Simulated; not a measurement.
# How much do the gradients of FePO₄ depend on the method?

Cell: a diffraction structure from the COD, ions relaxed with PBE at fixed cell.

```cif
data_structure
_symmetry_space_group_name_H-M 'P 1'
_symmetry_Int_Tables_number 1
_cell_length_a 5.0270
_cell_length_b 5.0270
_cell_length_c 11.2340
_cell_angle_alpha 90.000
_cell_angle_beta 90.000
_cell_angle_gamma 120.000
_cell_volume 245.86
loop_
_atom_site_label
_atom_site_type_symbol
_atom_site_fract_x
_atom_site_fract_y
_atom_site_fract_z
_atom_site_occupancy
Fe1 Fe 0.45295 0.00000 0.33333 1
Fe2 Fe 0.00000 0.45295 0.66667 1
Fe3 Fe 0.54705 0.54705 0.00000 1
P4 P 0.45125 0.00000 0.83333 1
P5 P 0.00000 0.45125 0.16667 1
P6 P 0.54875 0.54875 0.50000 1
O7 O 0.41344 0.32428 0.39340 1
O8 O 0.67572 0.08916 0.72673 1
O9 O 0.91084 0.58656 0.06007 1
O10 O 0.32428 0.41344 0.60660 1
O11 O 0.08916 0.67572 0.27327 1
O12 O 0.58656 0.91084 0.93993 1
O13 O 0.40526 0.26990 0.87163 1
O14 O 0.73010 0.13536 0.20496 1
O15 O 0.86464 0.59474 0.53829 1
O16 O 0.26990 0.40526 0.12837 1
O17 O 0.13536 0.73010 0.79504 1
O18 O 0.59474 0.86464 0.46171 1
```

Sites (sets of like atoms) are named by element and the number of their first atom in this list.

First run. Method: Kohn–Sham DFT, PBE, plane waves and PAW, scalar-relativistic, collinear spin, 420 eV cutoff, Γ-centred 6×6×2 k-points, Fermi–Dirac smearing 0.02 eV. Start moments as typed (μB): 5 5 -5 0 0 0 0 0 0 0 0 0 0 0 0 0 0 0 by atom. The program fits them to the shells of the files, so those used differ somewhat.

| site | atom | V_zz (10²¹ V/m²) | η | m (μB) |
| --- | --- | --- | --- | --- |
| Fe1 | 1 | 2.61 | 0.24 | 3.61 |
| Fe3 | 3 | 2.57 | 0.20 | -3.59 |
| P4 | 4 | -0.33 | 0.28 | 0.00 |
| P6 | 6 | -0.37 | 0.02 | 0.02 |
| O7 | 7 | 9.45 | 0.24 | 0.15 |
| O8 | 8 | 9.36 | 0.23 | 0.12 |
| O13 | 13 | 9.40 | 0.22 | -0.13 |
| O15 | 15 | 9.37 | 0.23 | 0.15 |

Second run. The same atoms and settings, except that a Hubbard term is added (U = 4.0 eV on Fe d).

Q: What does the second run give?

A: 

```tsv
site	atom	V_zz	η	change of V_zz	m (μB)
Fe1	1	3.06	0.33	+0.45	3.76
Fe3	3	3.05	0.31	+0.48	-3.76
P4	4	-0.34	0.02	-0.01	0.00
P6	6	-0.36	0.14	+0.01	0.02
O7	7	9.73	0.28	+0.28	0.12
O8	8	9.68	0.28	+0.32	0.10
O13	13	9.70	0.24	+0.30	-0.10
O15	15	9.68	0.24	+0.31	0.12
```

The largest change of V_zz is on Fe3, from 2.57 to 3.05. In per cent, |V_zz| changes by +17 to +19 on Fe, +3 on O (all sites that start above 0.5). Where |V_zz| stays above 0.1, η moves most on P4, from 0.28 to 0.02. The absolute magnetisation of the cell goes from 14.6 to 14.8 μB. Isomer shifts (Fe against α-Fe, from the density at the nucleus and a line fitted to measured compounds for each functional; the lines scatter by about 0.1 mm/s, so smaller changes between functionals mean little): Fe1 0.46 → 0.28 mm/s; Fe3 0.47 → 0.28 mm/s.

With these PAW files V_zz is typically within 2 to 3 % of all-electron values, but misses above 10 % occur on Fe. The magnetic order is the one that the run reached from its start moments, not necessarily the measured one.
For the first run: The program didn't check the stability of this electronic state in full, so a lower one may lie near.

Timing: of two timed runs behind this (inputs of 18 atoms), the shorter needed 36 s of wall time and the longer 53 s, on 4 threads of AMD EPYC 9R14 (Zen 4). Launch command: `dft run input.yaml --threads 4 --pin off --max-ram 8192MiB --backend cpu --events-out ev --progress --plain --runs-dir out`. The hosts were shared, and the program was a development build.
